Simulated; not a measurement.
Mo, omega (AlB2-type): geometry optimisation

These are results of DFT, RPBE, plane waves (420 eV) with PAW, scalar-relativistic, not measurements. The PAW files were generated under PBE, with cores re-solved for the functional.

k-point mesh 8×8×11, Fermi-Dirac smearing 0.1 eV, no spin polarisation. Cell and atoms relax.

Starting structure:

```xyz
3
Lattice="4.4494 0.0000 0.0000 -2.2247 3.8533 0.0000 0.0000 0.0000 2.7275" Properties=species:S:1:pos:R:3 pbc="T T T"
Mo    0.0000    0.0000    0.0000
Mo    0.0000    2.5689    1.3638
Mo    2.2247    1.2844    1.3638
```

**Question.** What cell does the relaxation end in?

**Answer.** P6/mmm with a = 4.691 Å, c = 2.575 Å (c/a = 0.549); 16.36 Å³ per atom against 15.59 at the start (4.9 %).

**Question.** How much energy does the relaxation gain?

**Answer.** 134.7 meV per atom.

Cost: the RPBE relaxation behind this (3 atoms in its input) needed 11 s of wall time on 2 threads of Arm Neoverse V2. The host was shared with other jobs. The program was a development build.
